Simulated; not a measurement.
Sc started on a K site in cubic perovskite KTaO3, 40 atoms, charge +2

All numbers come from an electronic-structure code (PAW, plane waves, no spin–orbit coupling) at the single k point (¼, ¼, ¼) without its symmetry partners. The atoms were relaxed with PBEsol in a fixed cell; other functionals are single points on those atoms unless said otherwise. The valence top and gap of the host come from its small cell on a dense mesh, with the band extrema sought between the mesh points, lined up by the mean potential, PBEsol gap 2.13 eV, HSE06 gap 3.59 eV. The charge correction uses an assumed dielectric constant of 200.

Relaxed structure:

```
K Sc Ta O
1.0
     7.97088    0.00000    0.00000
     0.00000    7.97088    0.00000
     0.00000    0.00000    7.97088
K Sc Ta O
7 1 8 24
Direct
  0.00182 0.00146 0.01082
  0.00302 0.00279 0.49149
  0.00039 0.49961 0.00754
  0.00241 0.49960 0.49448
  0.50033 0.99979 0.00743
  0.50032 0.00222 0.49447
  0.49982 0.49893 0.01367
  0.51194 0.51348 0.59705
  0.25340 0.25266 0.25450
  0.25014 0.24986 0.75139
  0.25461 0.75044 0.25508
  0.24757 0.75690 0.75416
  0.75131 0.25358 0.25488
  0.75705 0.24760 0.75357
  0.75026 0.74952 0.25740
  0.75765 0.75738 0.75725
  0.25396 0.25264 0.98967
  0.24547 0.24588 0.49534
  0.24329 0.74426 0.99177
  0.26125 0.74520 0.49757
  0.74397 0.24389 0.99138
  0.74780 0.25770 0.49721
  0.75161 0.74986 0.99388
  0.72157 0.72275 0.50019
  0.99731 0.24713 0.24234
  0.00102 0.25871 0.74668
  0.99552 0.74679 0.25624
  0.99950 0.74569 0.73758
  0.49811 0.24711 0.24759
  0.50161 0.27454 0.72244
  0.49701 0.74684 0.23889
  0.50001 0.73133 0.74156
  0.24758 0.99660 0.24344
  0.25906 0.00063 0.74591
  0.24784 0.49750 0.24682
  0.27392 0.50143 0.72388
  0.74755 0.99483 0.25478
  0.74551 0.99911 0.73876
  0.74723 0.49635 0.24030
  0.73178 0.49979 0.73948
```

Chemical potentials μ are those of reference phases of the elements at zero temperature by the same functional (the usual solids, diamond for C, grey Sn, and the molecules H2, N2, O2, F2, Cl2, Br2 and S8).

| functional | E(defect) − E(host) − Σ nμ + q·E_VBM (eV) | monopole (eV) | alignment (eV) | formation energy at E_F = VBM (eV) | moment (μB) | wall time, shared host |
| --- | --- | --- | --- | --- | --- | --- |
| PBEsol | -5.56 | 0.05 | 0.55 | -4.96 | 0 (no spin) | 39 s on NVIDIA H100 (relaxation) |
| HSE06 | -8.04 | 0.05 | 0.58 | -7.41 | 0 (no spin) | 27 s on NVIDIA H100 |

Task: How does the monopole term follow by hand for this cubic cell?

Result: q²·α·e²/(4πε₀)/(2εL) with the Madelung constant α = 2.837 and e²/4πε₀ = 14.40 eV·Å: 4 × 2.837 × 14.40 / (2 × 200 × 7.971) = 0.05 eV.

HSE06 one-electron levels near the gap (the ten most localised at most), from the host's valence top, not corrected for the charge's images:

```csv
level (eV),spin,filling,atoms sharing it,element of the atom with most weight
-0.15,both,2.00,8.6,O
```

All elements are taken at their own reference at once; growth conditions shift these energies, within the limits that competing phases set.

The ideal cubic host may itself distort, and that gain is in these energies.

One k point and a cell of this size can leave errors of several tenths of an eV in such numbers.
